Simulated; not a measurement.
# A free layer of EuClF

An exercise on one series of results from a longer session: the logs are not shown, and one member is left open.

Program: an electronic-structure code. Level of theory: DFT PBE+U+D3(BJ), scalar-relativistic, plane waves, PAW. These are calculated values, not measurements.

**The structure to begin with**

Symmetry: P3m1, No. 156, trigonal system. Conventional cell: a = 4.065 Å, b = 4.065 Å, c = 32.000 Å, α = 90.00°, β = 90.00°, γ = 120.00°. Around Eu (site symmetry 3m) lie 3 F at 2.51 Å and 3 Cl at 2.85 Å. F (site symmetry 3m) is surrounded by 3 Eu at 2.51 Å. Around Cl (site symmetry 3m) lie 3 Eu at 2.85 Å.

As a file:

```cif
data_structure
_symmetry_space_group_name_H-M 'P 1'
_symmetry_Int_Tables_number 1
_cell_length_a 4.0646
_cell_length_b 4.0646
_cell_length_c 32.0000
_cell_angle_alpha 90.000
_cell_angle_beta 90.000
_cell_angle_gamma 120.000
_cell_volume 457.84
loop_
_atom_site_label
_atom_site_type_symbol
_atom_site_fract_x
_atom_site_fract_y
_atom_site_fract_z
_atom_site_occupancy
Eu1 Eu 0.00000 0.00000 0.50749 1
F1 F 0.33333 0.66667 0.53547 1
Cl1 Cl 0.66667 0.33333 0.45704 1
```

This is the layer as relaxed in an earlier run (-10660.5646 eV a cell), gap on the mesh 2.96 eV, ionisation potential 4.43 eV (top face), 6.67 eV (bottom face), electron affinity 1.48 eV (top face), 3.72 eV (bottom face).

Set-up of the first run:

Contents of input.yaml:

```yaml
crystal:
  lattice:
    - [4.1458872123, 0.0, 0.0]
    - [-2.0729436062, 3.5200427913, 0.0]
    - [0.0, 0.0, 32.0]
  atoms:
    - { symbol: Eu, position: [0.0, 0.0, 0.5074931359], spin: 7.43 }
    - { symbol: F, position: [0.3333333333, 0.6666666667, 0.5354716027] }
    - { symbol: Cl, position: [0.6666666667, 0.3333333333, 0.4570352614] }
  periodic: [true, true, false]
basis:
  ecutwfc: 420
kpoints:
  mp_grid: { grid: [6, 6, 1] }
  band_path:
    path:
      - [0, 0, 0]
      - [0.5, 0, 0]
      - [0.3333333333333, 0.3333333333333, 0]
      - [0, 0, 0]
    npoints: 8
hamiltonian:
  xc: pbe
  dispersion: d3bj
  hubbard: { sites: [{ species: Eu, l: f, u_eff: 6.0 }] }
scf:
  occupations: { method: gaussian, width: 0.02 }
  lower_state_search: "off"
output:
  forces: true
  stress: true
  eigenvalues: true
  populations: true
  write_density: true
  write_potential: true
  elf: true
  volumetric_format: npy
magnetization:
  spin_polarized: true
relax:
  adjacent_minimum: "off"
  f_tol: 0.01
  max_steps: 40
```

Run with:

```bash
$ dft run input.yaml --threads 4 --pin off --max-ram 10240MiB --backend cpu --events-out ev --progress --plain --runs-dir out
```

Among the steps run: Strain along x, y held: +2 %; Strain along x, y held: -2 %; Strain along x, y held: +5 %.

One table of the session follows, with a row left open; its other results are not shown here.

It belongs to the step «Response to strain along x, y held». 

| strain (%) | energy (meV/cell) | thickness (Å) |
| --- | --- | --- |
| -2 | 5.8 | 2.553 |
| 0 | 0.0 | 2.510 |
| +2 | ? | ? |
| +5 | 32.4 | 2.413 |

Q: Estimate the row for strain (%) = +2 from the others.

Worked estimate for «energy (meV/cell)». A straight line through the neighbours (0, 0.0) and (5, 32.4) gives 0.0 + (32.4 − 0.0) × (2 − 0) / (5 − 0) = 13.0; a parabola fitted to 3 rows on both sides gives 4.9.

**Answer.** energy (meV/cell): 5.5; thickness (Å): 2.470. In «energy (meV/cell)» the line misses by +7.5 and the parabola by -0.6.

To keep in mind: The magnetic state reached may not be the lowest one. Warnings in the runs' records: stress scf threshold loose, xc potential rough in thin density.

Wall times with 3 atoms in the input, where recorded: PBE+U+D3(BJ) cell relaxation, 17 s; PBE+U+D3(BJ) relaxation (3 runs), 56 to 78 s each. They ran on 4 threads of Arm Neoverse V1. Each time covers all that its run computed. The hosts were shared, so the times are rough. The program was a development build.
